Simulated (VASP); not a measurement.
Rh, 1 atom in the cell. Symmetry: Im-3m, No. 229, cubic system. The conventional cell has a = 3.070 Å, b = 3.070 Å, c = 3.070 Å, α = 90.00°, β = 90.00°, γ = 90.00°. Around Rh (site symmetry m-3m) lie 8 Rh at 2.66 Å. This isn't the form of Rh at room conditions, which is fcc.

| Quantity | Value |
| --- | --- |
| Program | VASP 6.6.1 |
| Task | electric field gradients |
| Functional | PBE |
| Potentials or basis | VASP PAW PBE potentials, release 64 (Rh_pv) |
| Cutoff | 520 eV |
| k mesh | 16 × 16 × 16 |
| Occupations | fermi-dirac, width 0.05 eV |
| Spin | non-collinear spin, zero start, spin-orbit coupling |
| Starting moments | [[0.0, 0.0, 0.0]] μB |
| Dipole correction | no |
| Further INCAR settings | ALGO = Fast; EDIFF = 1e-08; NBANDS = 26 |

Potentials or basis: VASP PAW PBE potentials, release 64 (Rh_pv).

Command:

```sh
$ cat potpaw_PBE.64/Rh_pv/POTCAR > POTCAR
$ mpirun -np 1 vasp_ncl > vasp.out
```

Hardware: 1 thread of Intel(R) Xeon(R) 6975P-C (Granite Rapids) (shared host).

How long does it take, and how much memory?

Run time: 68 s on 1 thread of Intel(R) Xeon(R) 6975P-C (Granite Rapids) (shared host), peak memory 0.2 GiB. Counts: scf iterations 16, k points 145.
